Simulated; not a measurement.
Method: DFT PBE, scalar-relativistic, plane waves, PAW, and for the lanthanide a 4f-in-core norm-conserving potential. All cells share a 660 eV cutoff and Γ-centred k meshes spaced at most about 0.3 Å⁻¹ (about 0.25 or finer for metals, 2π included). No spin polarisation.

Temperature and zero-point effects are left out.

Question: Order these relaxed structures of Pr4O by energy, lowest first, with the energy over the lowest of them.
A.

```
CELL_PARAMETERS angstrom
5.49616 0.00000 0.00000
0.00000 5.49616 0.00000
0.00000 0.00000 5.49616
ATOMIC_POSITIONS crystal
Pr 0.24273 0.24273 0.24273
Pr 0.75727 0.75727 0.24273
Pr 0.24273 0.75727 0.75727
Pr 0.75727 0.24273 0.75727
O 0.00000 0.00000 0.00000
```

B.

```
CELL_PARAMETERS angstrom
6.55027 0.00000 0.00000
0.00000 6.55027 0.00000
0.00000 0.00000 3.27547
ATOMIC_POSITIONS crystal
Pr 0.74276 0.74276 0.50000
Pr 0.25724 0.25724 0.50000
Pr 0.25724 0.74276 0.50000
Pr 0.74276 0.25724 0.50000
O 0.50000 0.50000 0.00000
```

C.

```
CELL_PARAMETERS angstrom
-3.23165 3.23165 3.23165
3.23165 -3.23165 3.23165
3.23165 3.23165 -3.23165
ATOMIC_POSITIONS crystal
Pr 0.50000 0.50000 0.50000
Pr 0.00000 0.00000 0.50000
Pr 0.00000 0.50000 0.00000
Pr 0.50000 0.00000 0.00000
O 0.00000 0.00000 0.00000
```

Answer: A (0 meV/atom), C (557 meV/atom), B (610 meV/atom). Forms: A P-43m; C Im-3m; B P4/mmm. Counting Pr atoms around O (those within 1.25 times the shortest such distance or 1.15 times the sum of covalent radii, 1.27 where that leaves under three): A has O 4; C has O 8; B has O 8. All come from invented guesses. The lowest form computed isn't among them: it has space group Pm-3m (No. 221), 27.7 Å³/atom and lies 69 meV/atom below the best shown.

Cells relaxed within their symmetry can be saddle points. Some candidate types were left out of the draw beforehand, so a known form may be missing.

The lanthanide is trivalent by construction, without f bands, f moments or other valences.
